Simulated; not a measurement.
Two free-standing sheets computed with a PAW code: GeF2 (1T monolayer, relaxed with r2SCAN, a = 3.570 Å); MoGe2As4 (MoSi2N4-type monolayer, relaxed with r2SCAN, a = 3.662 Å). These are one-electron levels of isolated sheets against the vacuum level; interface dipoles and quasiparticle corrections are left out. Computed values alone, no measurements; non-magnetic cells, some hypothetical.

| level | GeF2 valence top (eV) | GeF2 conduction bottom (eV) | MoGe2As4 valence top (eV) | MoGe2As4 conduction bottom (eV) |
| --- | --- | --- | --- | --- |
| PBE | -6.63 | -4.03 | -4.96 | -4.48 |
| r2SCAN | -6.86 | -4.00 | -5.17 | -4.62 |
| HSE06 | -7.42 | -3.63 | -5.32 | -4.56 |
| PBE0 | -7.82 | -3.27 | -5.61 | -4.28 |

Work out the band offsets of the pair with HSE06.
Valence offset: -5.32 − (-7.42) = 2.10 eV, with MoGe2As4 on top. Conduction offset: |-3.63 − (-4.56)| = 0.93 eV, with MoGe2As4 lower.

Which type of alignment is that, and where do carriers collect?
Type I: both edges of MoGe2As4 lie inside the gap of GeF2, so electrons and holes collect in MoGe2As4. All levels in the table give this type.

What is the lattice mismatch?
(3.662 − 3.570)/3.570 = +2.6 %, so a stack forms a moiré pattern or strains both layers.

Do the edges of GeF2 straddle the water redox levels at pH 0, −4.44 and −5.67 eV?
The conduction bottom, -3.63 eV, lies 0.81 eV above H⁺/H₂, and the valence top, -7.42 eV, 1.75 eV below O₂/H₂O: yes, before overpotentials and solvation.

The runs are scalar-relativistic, without spin-orbit coupling.

Where an edge lies off the special points, it is a point of the mesh or the k point where a search put PBE's edge or least direct gap, reused for the other functionals, whose own edges may lie a little apart; PBE's own value is read along its path and can be a few hundredths of an eV high.

The meshes of the hybrids are coarse, so their gaps aren't converged to the digits shown.

For some runs the program warns that the potential is rough where the density is thin, which bears on empty states near the vacuum.

Timing: 12 timed runs behind this (inputs of 3 to 7 atoms) took 3.9 s to 11 min of wall time each (median 40 s), on 2 to 4 threads of AMD EPYC 7R13 (Zen 3) or AMD EPYC 9R45 (Zen 5), plus one NVIDIA H100 GPU for 4 of the runs. Among them: PBE band structure (2 runs), 3.9 to 11 s each on 2 to 4 threads; HSE06 single point (2 runs), 44 s to 11 min each on 2 to 4 threads, plus one NVIDIA H100 GPU for one of the runs. This isn't a like-for-like benchmark. The hosts were shared, so the times are rough. The program was a development build.
